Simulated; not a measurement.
# Structure search for Y2Be2Te3S2

The calculation used DFT PBE, scalar-relativistic, plane waves, PAW. All cells share a 420 eV cutoff and Γ-centred k meshes spaced at most about 0.3 Å⁻¹ (about 0.25 or finer for metals, 2π included). No spin polarisation.

Energies over the elements count from the elements' standard structures at the same level, with no fitted energy shifts.

These are static total energies at zero pressure. The comparison covers the computed candidates alone. These runs have no spin–orbit coupling, which can matter for Te. Kohn–Sham gaps at this level usually fall short of measured ones. The missing spin–orbit coupling can work the other way here. The reference forms of S and Te are held partly by dispersion forces, which this level lacks.

Invented guesses were relaxed alike, and ends that match in structure were merged. ΔE counts from the first row. Coordination counts S or Te atoms around Be and Y (for each partner element, those within 1.25 times its shortest distance or 1.15 times the sum of covalent radii, where it is the nearest in units of that sum or under 1.3; a plus sign parts groups by distance over the sum of covalent radii).

| # | reached from | type and space group | atoms | Å³/atom | coordination | ΔE (meV/atom) | gap on mesh (eV) |
| --- | --- | --- | --- | --- | --- | --- | --- |
| 1 | a relaxed cell, shaken at random and relaxed again | P1 (No. 1) | 9 | 31.1 | Y 6, Be 3 | 0 | 1.51 |
| 2 | Ce2Mn2Se2O3 type (I4/mmm) | I4/mmm (No. 139) | 9 | 23.9 | Y 2+6, Be 1+4 | 309 | 0.00 |
| 3 | random cell | Cmmm (No. 65) | 9 | 24.6 | Y 6, Be 2 | 636 | 0.00 |

The lowest: Space group P1 (No. 1), triclinic, a = 5.828 Å, b = 7.309 Å, c = 7.563 Å, α = 90.7°, β = 107.2°, γ = 113.1°. Y on its first site is surrounded by 1 S at 2.59 Å, 2 S at 2.91–2.98 Å, 1 Te at 2.94 Å, 2 Te at 3.17–3.28 Å and 1 Be at 3.37 Å; Y on its second site is surrounded by 2 S at 2.71–2.78 Å, 2 Te at 2.92 Å, 2 Be at 3.08–3.24 Å and 2 Te at 3.11–3.20 Å; around Be on its first site lie 1 S at 1.98 Å, 2 Te at 2.39–2.42 Å, 1 Be at 2.68 Å and 1 Y at 3.24 Å; Te on its first site has 2 Be at 2.38–2.42 Å and 2 Y at 3.11–3.17 Å; around S on its first site lie 1 Be at 2.00 Å and 3 Y at 2.78–2.98 Å; 4 more sites not described. Its energy over the elements is −1.002 eV/atom. A negative formation energy is needed for stability but isn't enough: competing phases decide. An observed structure of this formula, if there is one, may be missing.

```
CELL_PARAMETERS angstrom
5.82775 0.00000 0.00000
-2.86545 6.72354 0.00000
-2.24163 -1.06203 7.14439
ATOMIC_POSITIONS crystal
Y 0.18633 0.92113 0.85781
Y 0.55187 0.53074 0.02377
Be 0.51284 0.34037 0.40463
Be 0.54099 0.64064 0.62983
Te 0.82763 0.68736 0.44934
Te 0.25373 0.28974 0.60775
Te 0.06420 0.55075 0.03031
S 0.64162 0.86171 0.83355
S 0.42079 0.17754 0.16301
```

The second: Space group I4/mmm (No. 139), tetragonal, a = 5.583 Å, c = 13.829 Å. Y has 2 Te at 2.79 Å, 4 S at 3.10 Å and 2 Te at 3.46 Å; around Be lie 1 S at 2.00 Å and 4 Te at 2.79 Å; Te on a site of symmetry -4m2 is surrounded by 4 Be at 2.79 Å and 2 Y at 3.46 Å; S is surrounded by 1 Be at 2.00 Å, 1 S at 2.71 Å and 4 Y at 3.10 Å; 1 more site not described. Counting S or Te atoms around Be and Y, the first has Y 6, Be 3 and the second has Y 2+6, Be 1+4. Cells relaxed within their symmetry can be saddle points.

```cif
data_structure
_symmetry_space_group_name_H-M 'I4/mmm'
_symmetry_Int_Tables_number 139
_cell_length_a 5.5832
_cell_length_b 5.5832
_cell_length_c 13.8286
_cell_angle_alpha 90.000
_cell_angle_beta 90.000
_cell_angle_gamma 90.000
_cell_volume 431.07
loop_
_atom_site_label
_atom_site_type_symbol
_atom_site_symmetry_multiplicity
_atom_site_Wyckoff_symbol
_atom_site_fract_x
_atom_site_fract_y
_atom_site_fract_z
_atom_site_occupancy
Y1 Y 4 c 0.00000 0.50000 0.00000 1
Be1 Be 4 e 0.00000 0.00000 0.24247 1
Te1 Te 4 d 0.50000 0.00000 0.25000 1
Te2 Te 2 b 0.50000 0.50000 0.00000 1
S1 S 4 e 0.50000 0.50000 0.40190 1
```

Some types were kept out of the candidates beforehand, so the set may lack a known form.
